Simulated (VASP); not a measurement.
# ZrH (Pm-3m) in VASP: equation of state with PBE+D3(BJ)+U

Aim: the equation of state of ZrH with PBE+D3(BJ)+U.

Program: VASP 6.6.1. These are calculated values, not measurements. Logs are shortened: lines on timing, memory, paths and dates and some standing lists are left out, and cuts for length are marked.

## Step 1: The structure

It takes space group Pm-3m (No. 221, cubic). Conventional cell: a = 2.919 Å, b = 2.919 Å, c = 2.919 Å, α = 90.00°, β = 90.00°, γ = 90.00°. Around Zr (site symmetry m-3m) lie 8 H at 2.53 Å. H (site symmetry m-3m) is surrounded by 8 Zr at 2.53 Å.

The cell was built by a generator and needn't be a form met in nature.

## Step 2: Equation of state, PBE+D3(BJ)+U, non-collinear spin, program default start

Contents of run.py:

```python
from ase import Atoms
from ase.calculators.vasp import Vasp
from ase.eos import EquationOfState
from ase.io import Trajectory
from ase.units import GPa

atoms = Atoms(
    ['Zr', 'H'],
    cell=[[2.91946, 0.0, 0.0], [0.0, 2.91946, 0.0], [0.0, 0.0, 2.91946]],
    scaled_positions=[[0.0, 0.0, 0.0], [0.5, 0.5, 0.5]],
    pbc=True,
)
calc = Vasp(
    directory='calc',
    xc='pbe',
    pp='PBE',
    setups='gw',
    prec='Accurate',
    encut=550,
    ediff=1e-06,
    ismear=-1,
    sigma=0.02,
    lreal=False,
    lasph=True,
    nelm=80,
    algo='Normal',
    isif=2,
    lwave=False,
    lcharg=False,
    lnoncollinear=True,
    lorbit=11,
    lmaxmix=4,
    ldautype=2,
    ldauprint=1,
    ivdw=12,
    ldau_luj={'Zr': {'L': 2, 'U': 4, 'J': 1.0}},
    kpts=[7, 7, 7],
    gamma=True,
)
atoms.calc = calc
cell = atoms.cell.copy()
volumes, energies = [], []
traj = Trajectory('eos.traj', 'w')
for x in [0.94, 0.96, 0.98, 1.0, 1.02, 1.04, 1.06]:
    atoms.set_cell(cell * x ** (1 / 3), scale_atoms=True)
    volumes.append(atoms.get_volume())
    energies.append(atoms.get_potential_energy())
    traj.write(atoms)
    print(f'{x:5.2f} {volumes[-1]:12.5f} {energies[-1]:14.6f}')

v0, e0, B = EquationOfState(volumes, energies, eos='murnaghan').fit()
print(f'V0 = {v0:.4f} A^3, E0 = {e0:.6f} eV, B = {B / GPa:.2f} GPa')
```

Potentials or basis: VASP PAW PBE potentials, release 64 (Zr_sv_GW, H_GW).

Launch:

```
python run.py
```

What it wrote:

```text
0.94     23.39028     -12.172166
 0.96     23.88795     -12.191856
 0.98     24.38561     -12.204831
 1.00     24.88328     -12.210810
 1.02     25.38094     -12.210274
 1.04     25.87861     -12.203874
 1.06     26.37627     -12.192303
V0 = 25.0995 A^3, E0 = -12.211259 eV, B = 99.39 GPa
```

OUTCAR:

```text
ENCUT = 550.000000
   EDIFF = 1.00e-06
   GGA = PE
   PREC = Accurate
   ISIF = 2
   ISMEAR = -1
   LORBIT = 11
   NELM = 80
   IVDW = 12
   LASPH = .TRUE.
   LNONCOLLINEAR = .TRUE.
   LREAL = .FALSE.
 IVDW          = 12

 ion  position               nearest neighbor table
   1  0.000  0.000  0.000-
   2  0.500  0.500  0.500-

  LATTYP: Found a simple cubic cell.
 ALAT       =     2.9767188505

  Lattice vectors:

 A1 = (   2.9767188505,   0.0000000000,   0.0000000000)
 A2 = (   0.0000000000,   2.9767188505,   0.0000000000)
 A3 = (   0.0000000000,   0.0000000000,   2.9767188505)

Analysis of symmetry for initial positions (statically):
=====================================================================
 Subroutine PRICEL returns:
 Original cell was already a primitive cell.

 Routine SETGRP: Setting up the symmetry group for a
 simple cubic supercell.

 Subroutine GETGRP returns: Found 48 space group operations
 (whereof 48 operations were pure point group operations)
 out of a pool of 48 trial point group operations.

The static configuration has the point symmetry O_h .

Analysis of symmetry for dynamics (positions and initial velocities):
=====================================================================
 Subroutine PRICEL returns:
 Original cell was already a primitive cell.

 Routine SETGRP: Setting up the symmetry group for a
 simple cubic supercell.

 Subroutine GETGRP returns: Found 48 space group operations
 (whereof 48 operations were pure point group operations)
 out of a pool of 48 trial point group operations.

The dynamic configuration has the point symmetry O_h .

Analysis of structural, dynamic, and magnetic symmetry:
=====================================================================
 Subroutine PRICEL returns:
 Original cell was already a primitive cell.

 Routine SETGRP: Setting up the symmetry group for a
 simple cubic supercell.

 Subroutine GETGRP returns: Found  6 space group operations
 (whereof  6 operations were pure point group operations)
 out of a pool of 48 trial point group operations.
[... 150 lines left out ...]
 -0.0000  0.0000 -0.0000  0.0696 -0.0000      0.0000 -0.0000  0.0000 -0.0000  0.0000
  0.0000  0.0000 -0.0000 -0.0000  0.2104     -0.0000 -0.0000 -0.0000 -0.0000 -0.0000
[... 19 lines left out ...]
  0.0691 -0.0000  0.0000  0.0000 -0.0000      0.0000 -0.0000 -0.0000 -0.0000 -0.0000
 -0.0000  0.0691  0.0000 -0.0000 -0.0000      0.0000  0.0000  0.0000  0.0000 -0.0000
  0.0000  0.0000  0.1950  0.0000  0.0000      0.0000 -0.0000 -0.0000  0.0000  0.0000
  0.0000 -0.0000  0.0000  0.0691  0.0000      0.0000 -0.0000 -0.0000  0.0000 -0.0000
 -0.0000 -0.0000  0.0000  0.0000  0.1950      0.0000  0.0000 -0.0000  0.0000 -0.0000

 occupancies and eigenvectors

  o =  0.0689  v =  0.2673 -0.1322 -0.0000 -0.1295 -0.0000 -0.3591  0.4973  0.0000 -0.1344  0.0000      0.0000  0.2275  0.0000 -0.2322 -0.0000 -0.3646 -0.1297 -0.0000  0.4946  0.0000
  o =  0.0689  v =  0.2673  0.2631  0.0000  0.2658 -0.0000 -0.3592 -0.3610  0.0000 -0.3612  0.0000      0.0000  0.0006 -0.0000  0.0039 -0.0000 -0.3645 -0.3658  0.0000 -0.3636 -0.0000
  o =  0.0689  v = -0.2615  0.1350 -0.0000  0.1265  0.0000  0.3682  0.1265 -0.0000 -0.4947  0.0000      0.0000  0.2332 -0.0000 -0.2332 -0.0000  0.3597 -0.4947 -0.0000  0.1350 -0.0000
  o =  0.0698  v = -0.5117  0.2567 -0.0000  0.2580 -0.0000 -0.1876 -0.0693  0.0000  0.2562 -0.0000      0.0000  0.4452 -0.0000 -0.4428  0.0000 -0.1904  0.2538 -0.0000 -0.0707 -0.0000
  o =  0.0698  v =  0.5147 -0.2552  0.0000 -0.2595 -0.0000  0.1870 -0.2595 -0.0000  0.0725 -0.0000      0.0000  0.4423 -0.0000 -0.4423 -0.0000  0.1827  0.0725 -0.0000 -0.2552  0.0000
  o =  0.0698  v = -0.5118 -0.5139 -0.0000 -0.5125  0.0000 -0.1876 -0.1852  0.0000 -0.1894 -0.0000      0.0000 -0.0004 -0.0000 -0.0021 -0.0000 -0.1904 -0.1869  0.0000 -0.1866  0.0000
  o =  0.1894  v = -0.0000  0.0000  0.2715  0.0000 -0.1784 -0.0000  0.0000 -0.6150 -0.0000 -0.1268      0.0000 -0.0000 -0.1789  0.0000 -0.2716 -0.0000 -0.0000 -0.1270  0.0000  0.6151
  o =  0.1894  v =  0.0000  0.0000 -0.3231  0.0000  0.0353  0.0000  0.0000  0.3932  0.0000 -0.4896      0.0000  0.0000 -0.0353  0.0000 -0.3231  0.0000  0.0000  0.4896  0.0000  0.3932
  o =  0.2160  v = -0.0000 -0.0000  0.6280 -0.0000  0.0020  0.0000  0.0000  0.2291  0.0000  0.2306      0.0000 -0.0000  0.0020 -0.0000 -0.6280  0.0000  0.0000  0.2306  0.0000 -0.2291
  o =  0.2160  v =  0.0000 -0.0000 -0.6274 -0.0000  0.0263 -0.0000 -0.0000 -0.2200  0.0000  0.2390      0.0000 -0.0000 -0.0261  0.0000 -0.6274 -0.0000  0.0000 -0.2394 -0.0000 -0.2202

 number of electron      12.9999996 magnetization       0.0651312      0.0651312      0.0651312

 Free energy of the ion-electron system (eV)
  ---------------------------------------------------
  ext. energy  EPLUGINS =         0.00000000
  ---------------------------------------------------
  free energy    TOTEN  =       -11.57473704 eV

  energy without entropy =      -11.57293674  energy(sigma->0) =      -11.57383689

 E-fermi :   8.4280     XC(G=0): -11.0345

 val. band max:        8.3897334651   @ k =   0.4286   0.4286   0.4286
 cond. band min:       8.4451913895   @ k =   0.4286   0.4286   0.1429
 fundamental gap:      0.0554579244
 Fermi energy:         8.4280264666

 k-point     1 :       0.0000    0.0000    0.0000
  band No.  band energies     occupation
      1     -40.8933      1.00000
      2     -40.8433      1.00000
      3     -18.4190      1.00000
      4     -18.4190      1.00000
      5     -18.4190      1.00000
      6     -18.3666      1.00000
[... 589 lines left out ...]
     21      14.9142      0.00000
     22      14.9581      0.00000

 [... further k-points ...]

------------------------ aborting loop because EDIFF is reached ----------------------------------------

 Edisp (eV)   -0.61847

 E8    (eV) :    -0.2913

  FORCE on cell =-STRESS in cart. coord.  units (eV):
  Direction    XX          YY          ZZ          XY          YZ          ZX
  --------------------------------------------------------------------------------------
  -------------------------------------------------------------------------------------
  Total      -0.88279    -0.88279    -0.88279     0.00000     0.00000     0.00000
  in kB     -53.62327   -53.62327   -53.62327     0.00028     0.00028     0.00028
  external pressure =      -53.62 kB  Pullay stress =        0.00 kB

 VOLUME and BASIS-vectors are now :
 -----------------------------------------------------------------------------
  energy-cutoff  :      550.00
  volume of cell :       26.38
      direct lattice vectors                 reciprocal lattice vectors
     2.976718851  0.000000000  0.000000000     0.335940359  0.000000000  0.000000000
     0.000000000  2.976718851  0.000000000     0.000000000  0.335940359  0.000000000
     0.000000000  0.000000000  2.976718851     0.000000000  0.000000000  0.335940359

 POSITION                                       TOTAL-FORCE (eV/Angst)
 -----------------------------------------------------------------------------------
      0.00000      0.00000      0.00000         0.000000      0.000000      0.000000
      1.48836      1.48836      1.48836         0.000000      0.000000      0.000000
 -----------------------------------------------------------------------------------
    total drift:                               -0.000000      0.000000      0.000000

  FREE ENERGIE OF THE ION-ELECTRON SYSTEM (eV)
  ---------------------------------------------------
  free  energy   TOTEN  =       -12.1932033789 eV

  energy  without entropy=      -12.1914030770  energy(sigma->0) =      -12.19230323

 total charge

# of ion       s       p       d       f       tot
--------------------------------------------------
    1        2.288   5.616   1.201   0.006   9.110
    2        0.447   0.015   0.000   0.000   0.462
--------------------------------------------------
tot          2.735   5.630   1.201   0.006   9.572

 magnetization (x)

# of ion       s       p       d       f       tot
--------------------------------------------------
    1        0.004   0.001   0.032   0.000   0.037
    2       -0.001   0.000   0.000   0.000  -0.001
--------------------------------------------------
tot          0.004   0.001   0.032   0.000   0.037

 magnetization (y)

# of ion       s       p       d       f       tot
--------------------------------------------------
    1        0.004   0.001   0.032   0.000   0.037
    2       -0.001   0.000   0.000   0.000  -0.001
--------------------------------------------------
tot          0.004   0.001   0.032   0.000   0.037

 magnetization (z)

# of ion       s       p       d       f       tot
--------------------------------------------------
    1        0.004   0.001   0.032   0.000   0.037
    2       -0.001   0.000   0.000   0.000  -0.001
--------------------------------------------------
tot          0.004   0.001   0.032   0.000   0.037
```

INCAR:

```text
ENCUT = 550.000000
SIGMA = 0.020000
EDIFF = 1.00e-06
ALGO = Normal
GGA = PE
PREC = Accurate
ISIF = 2
ISMEAR = -1
LDAUPRINT = 1
LDAUTYPE = 2
LMAXMIX = 4
LORBIT = 11
NELM = 80
IVDW = 12
LASPH = .TRUE.
LCHARG = .FALSE.
LWAVE = .FALSE.
LNONCOLLINEAR = .TRUE.
LREAL = .FALSE.
LDAU = .TRUE.
LDAUL = 2 -1
LDAUU = 4.000 0.000
LDAUJ = 1.000 0.000
```

Wall time 26 min (1 thread of AMD EPYC, shared host); peak memory 0.23 GiB.

What came out:

* Equilibrium volume: 12.55 Å³/atom (rough: see the caveat)
* Bulk modulus: 100 GPa (rough)

Energy against volume, from the lowest point:
```tsv
volume (Å³/atom)	energy (meV/atom)
11.695	19.32
11.944	9.48
12.193	2.99
12.442	0.00
12.690	0.27
12.939	3.47
13.188	9.25
```

Caveat: the fit is doubtful: noisy points or a state that changes with volume; the U is typed as a test and isn't derived for this compound.

## Step 3: For comparison

An earlier run on the cell as given: functional PBE; potentials or basis VASP PAW PBE potentials, release 64 (Zr_sv, H); cutoff 520 eV; k mesh 9 × 9 × 9; occupations fermi-dirac, width 0.05 eV; no spin polarisation.

- Pressure: -0.6 GPa
- Band gap on the k mesh: none (metal or under the smearing width)
